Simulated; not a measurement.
The calculation used an electronic-structure code, DFT PBE, scalar-relativistic, plane waves, PAW. All cells share a 420 eV cutoff and Γ-centred k meshes spaced at most about 0.3 Å⁻¹ (2π included). No spin polarisation.

All energies are static (0 K, no zero-point motion).

Two forms of SnPb2O3 were relaxed alike.

A.

```yaml
crystal:
  lattice:
    - [3.98710, 0.00000, 0.00000]
    - [0.00000, 3.98710, 0.00000]
    - [0.00000, 0.00000, 16.40800]
  atoms:
    - { symbol: Sn, position: [0.00000, 0.50000, 0.74131] }
    - { symbol: Sn, position: [0.50000, 0.00000, 0.25869] }
    - { symbol: Pb, position: [0.00000, 0.50000, 0.07409] }
    - { symbol: Pb, position: [0.00000, 0.50000, 0.40125] }
    - { symbol: Pb, position: [0.50000, 0.00000, 0.92591] }
    - { symbol: Pb, position: [0.50000, 0.00000, 0.59875] }
    - { symbol: O, position: [0.00000, 0.00000, 0.67333] }
    - { symbol: O, position: [0.00000, 0.00000, 0.00000] }
    - { symbol: O, position: [0.00000, 0.00000, 0.32667] }
    - { symbol: O, position: [0.50000, 0.50000, 0.67333] }
    - { symbol: O, position: [0.50000, 0.50000, 0.00000] }
    - { symbol: O, position: [0.50000, 0.50000, 0.32667] }
```

B.

```yaml
crystal:
  lattice:
    - [3.98367, 0.00000, 0.00000]
    - [0.00000, 3.98367, 0.00000]
    - [0.00000, 0.00000, 16.13081]
  atoms:
    - { symbol: Sn, position: [0.50000, 0.50000, 0.07414] }
    - { symbol: Sn, position: [0.50000, 0.50000, 0.40197] }
    - { symbol: Pb, position: [0.50000, 0.50000, 0.73751] }
    - { symbol: Pb, position: [0.00000, 0.00000, 0.25709] }
    - { symbol: Pb, position: [0.00000, 0.00000, 0.58648] }
    - { symbol: Pb, position: [0.00000, 0.00000, 0.92923] }
    - { symbol: O, position: [0.50000, 0.00000, 0.00736] }
    - { symbol: O, position: [0.50000, 0.00000, 0.33525] }
    - { symbol: O, position: [0.50000, 0.00000, 0.66418] }
    - { symbol: O, position: [0.00000, 0.50000, 0.00736] }
    - { symbol: O, position: [0.00000, 0.50000, 0.33525] }
    - { symbol: O, position: [0.00000, 0.50000, 0.66418] }
```

**Question.** Which placement of the atoms is lower in energy, and by how much?

**Answer.** B is lower, by 9 meV/atom. The two share one framework of sites and differ in which element sits where. A has space group P4/nmm (No. 129), 21.7 Å³/atom and a gap of 1.13 eV on its mesh; B has space group P4mm (No. 99), 21.3 Å³/atom and a gap of 1.26 eV. Counting O atoms around Pb and Sn (those within 1.25 times the shortest such distance or 1.15 times the sum of covalent radii, 1.27 where that leaves under three), A and B both have Sn 4, Pb 4. Both come from invented guesses. Shaken at random and relaxed again, A came back. Checks on A: phonons real on a 2×2×1 q mesh, imaginary between its points (to 34i cm⁻¹, which can come from the interpolation).

No dispersion correction is applied, so the spacing and binding between layers, chains or molecules are poorly described (P4/nmm, P4mm), and this can change margins and order among such cells. These runs have no spin–orbit coupling, which can matter for Pb. Kohn–Sham gaps at this level usually fall short of measured ones. The missing spin–orbit coupling can work the other way here. Cells without such a test can be saddle points.
